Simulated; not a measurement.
# Phonon spectrum of YSc3O6

Method: DFT PBE, scalar-relativistic, plane waves, PAW. Cutoff 420 eV, 6×6×2 k-points (Γ-centred), fixed occupations. No spin polarisation. Phonons by linear response, acoustic sum rule imposed.

Relaxed structure:
```xyz
10
Lattice="3.4659 0.0000 0.0000 -1.7329 3.0015 0.0000 0.0000 0.0000 11.4152" Properties=species:S:1:pos:R:3 pbc="T T T"
Y     0.0000    2.0010    1.3355
Sc    1.7329    1.0005    4.3125
Sc    1.7329    1.0005    9.8272
Sc    0.0000    2.0010    7.0892
O     1.7329    1.0005    2.1353
O     1.7329    1.0005    7.7110
O     0.0000    2.0010    3.8585
O     0.0000    2.0010    9.3666
O     0.0000    0.0000   11.3394
O     0.0000    0.0000    5.8086
```

The structure comes from a generated guess, relaxed at this level; another structure or a mixture of phases may lie lower. The q mesh is coarse, so values between its points are rough.

Force constants from linear response on a 2×2×1 q mesh.

Problem. Is the structure dynamically stable on the q mesh?

Solution. No: at q = (0.000, -0.500, 0.000) a mode is imaginary, 42i cm⁻¹.

Problem. Give the frequencies (cm⁻¹) at the zone-boundary points of high symmetry (interpolated where a point lies off the q mesh).

Solution.
| point | q | frequencies |
| --- | --- | --- |
| M | 0.500 0.000 0.000 | 42i 10 102 119 160 160 168 174 188 224 237 286 291 303 322 344 354 383 398 418 421 428 448 465 512 524 559 586 612 620 |
| K | 0.333 0.333 0.000 | 45 90 96 106 159 165 182 205 218 238 267 307 319 323 350 353 362 372 373 385 393 423 451 481 532 555 560 564 570 577 |
| A | 0.000 0.000 0.500 | 54 54 61 61 86 100 145 145 163 163 174 174 227 236 236 273 443 443 469 469 477 484 496 501 513 513 521 521 579 604 |
| L | 0.500 0.000 0.500 | 43i 34 95 120 159 159 166 187 190 214 248 287 290 291 313 340 363 391 398 413 424 428 446 466 512 524 560 582 615 620 |
| H | 0.333 0.333 0.500 | 58 89 98 134 157 167 178 184 213 223 278 319 322 322 344 354 354 371 386 387 391 418 451 480 532 555 561 563 570 577 |

Run time: the PBE phonon run behind this needed 6.3 min of wall time on 4 threads of Intel Xeon at 2.7 GHz, with a peak memory of 1.2 GiB. Command: `dft run input.yaml --threads 4 --pin off --max-ram 8192MiB --backend cpu --events-out ev --progress --plain --runs-dir out`. The host was shared, so the time is rough. The program was a development build.
